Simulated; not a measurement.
Theory: DFT PBE, scalar-relativistic, plane waves, PAW. Cutoff 420 eV, Γ-centred meshes of about 0.25 Å⁻¹ or finer for metals and 0.3 Å⁻¹ for insulators (2π included), Gaussian smearing. No spin polarisation.

All energies are static (0 K, no zero-point motion).

Two forms of Rb2Se3I were relaxed alike.

A. Space group P6/mmm (No. 191), hexagonal, a = 5.477 Å, c = 11.774 Å. Rb has 1 I at 3.35 Å and 6 Se at 3.73 Å; Se is surrounded by 4 Se at 2.74 Å and 4 Rb at 3.73 Å; around I lie 2 Rb at 3.35 Å.

B. Space group Pmm2 (No. 25), orthorhombic, a = 4.852 Å, b = 4.876 Å, c = 10.506 Å. Rb on its first site is surrounded by 4 Se at 3.44 Å, 2 I at 3.97 Å, 2 Se at 3.98 Å and 4 Se at 4.18 Å; Rb on its second site is surrounded by 4 I at 3.75 Å, 6 Se at 4.25–4.38 Å, 4 Rb at 4.85–4.88 Å, 2 Rb at 5.24 Å and 2 Se at 5.28 Å; Se on its first site is surrounded by 1 Se at 2.32 Å, 2 Se at 2.56 Å and 6 Rb at 4.18–4.25 Å; Se on its second site is surrounded by 1 Se at 2.32 Å, 4 Rb at 3.44 Å, 2 Se at 3.94 Å and 2 I at 4.02 Å; around I lie 6 Rb at 3.75–3.97 Å and 3 Se at 4.02–4.22 Å; 1 more site not described.

Problem. Which is lower in energy, and by how much?

Solution. B is lower, by 103 meV/atom. A has space group P6/mmm (No. 191), 51.0 Å³/atom and no gap on its mesh; B has space group Pmm2 (No. 25), 41.4 Å³/atom and no gap. Counting I or Se atoms around Rb (for each partner element, those within 1.25 times its shortest distance or 1.15 times the sum of covalent radii, where it is the nearest in units of that sum or under 1.3; a plus sign parts groups by distance over the sum of covalent radii; a slash parts the counts of unlike sites), A has Rb 1+6 and B has Rb 12/4+6+2. B holds Se–Se chains (shortest 2.32 Å); in A the shortest Se–Se distance is 2.74 Å, near bonding range too. The denser one is the lower, and pressure would at first widen the difference. Both come from trial cells of a structure search, whose lowest cell (C2, 46.0 Å³/atom) lies 80 meV/atom below the lower of the two.

These runs have no spin–orbit coupling, which can matter for I. In P6/mmm, Pmm2 an odd number of electrons in the primitive cell allows no gap without spin; a larger cell or a magnetic state could open one. Cells relaxed within their symmetry can be saddle points. Some structure types and database cells were kept out of the candidates from the start, so a known form may be missing.

Cost: 3 of the runs behind this (PBE cell relaxation; inputs of 6 atoms) needed 1.8 to 13 min of wall time each, on 1 to 4 threads of Arm Neoverse V1. Launch command of the longest: `dft run input.yaml --threads 4 --pin off --max-ram 10240MiB --backend cpu --events-out ev --progress --plain --runs-dir out`. The hosts were shared, so the times are rough. The program was a development build.
